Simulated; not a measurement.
CuGaSe2 as one 4-atom ordering (P-4m2) on the zincblende lattice, relaxed with r2SCAN, was run under altered settings. All numbers are computed, without spin polarisation but where a row says otherwise.

```yaml
crystal:
  lattice:
    - [3.93071, 0.00000, 0.00000]
    - [0.00000, 3.93071, 0.00000]
    - [0.00000, 0.00000, 5.64215]
  atoms:
    - { symbol: Cu, position: [0.00000, 0.00000, 0.00000] }
    - { symbol: Se, position: [0.00000, 0.50000, 0.24278] }
    - { symbol: Ga, position: [0.50000, 0.50000, 0.50000] }
    - { symbol: Se, position: [0.50000, 0.00000, 0.75722] }
```

The base run's other keys:
```yaml
kpoints:
  mp_grid: { grid: [4, 4, 2] }
hamiltonian:
  xc: hse06
scf:
  occupations: { method: fermi_dirac, width: 0.02 }
  n_extra_bands: 5
```

It takes 34 iterations with 1715 plane waves at 420 eV and 12 k points, and leaves a mean stress of +0.95 GPa. The gap over this mesh is 0.972 eV. It ran on 4 threads of Arm Neoverse V2 (shared host).

Outcomes, with energy and stress as changes against the base:
```csv
setting,outcome,ΔF (meV/atom),Δ mean stress (GPa),gap on the mesh (eV),iterations,wall time
"PBE hybrid, exx coeff 0.5, omega 0.2078 1/Å",converged,–,-1.2,2.186,33,23 s
"PBE hybrid, exx coeff 0.5, omega 0.1 1/Å",converged,–,-1.5,2.824,33,25 s
hamiltonian.pseudopotentials: nc (cutoff then 1252 eV),cut off,–,–,–,30,99 s
```
A dash marks a value that wasn't obtained or can't be compared. «Cut off» means the job's short time limit, which needn't be the setting's fault. Stress is positive in compression. The base took 23 s. The base's mesh is coarse for a hybrid, so its own values aren't converged.

- PBE hybrid, exx coeff 0.5, omega 0.2078 1/Å. That is 50 % exact exchange, screened with ω = 0.2078 1/Å, against HSE06's 25 % screened at 0.208 1/Å. The mean stress moves by -1.2 GPa and the gap on the mesh by +1.214 eV (to 2.186). Totals of different functionals aren't comparable. The program warns that on this mesh the truncation of the exchange isn't bounded, so part of the change can be an error of the mesh.
- PBE hybrid, exx coeff 0.5, omega 0.1 1/Å. That is 50 % exact exchange, screened with ω = 0.1 1/Å, against HSE06's 25 % screened at 0.208 1/Å. The mean stress moves by -1.5 GPa and the gap on the mesh by +1.852 eV (to 2.824). Totals of different functionals aren't comparable. The program warns that on this mesh the truncation of the exchange isn't bounded, so part of the change can be an error of the mesh.
- hamiltonian.pseudopotentials: nc. It was cut off at its time limit, after 30 iterations (the base needs 34).

The runs are scalar-relativistic, without spin-orbit coupling.

The program warns that its thresholds are loose for a hybrid's stress.

The meshes of the hybrids are coarse, so their gaps aren't converged to the digits shown.
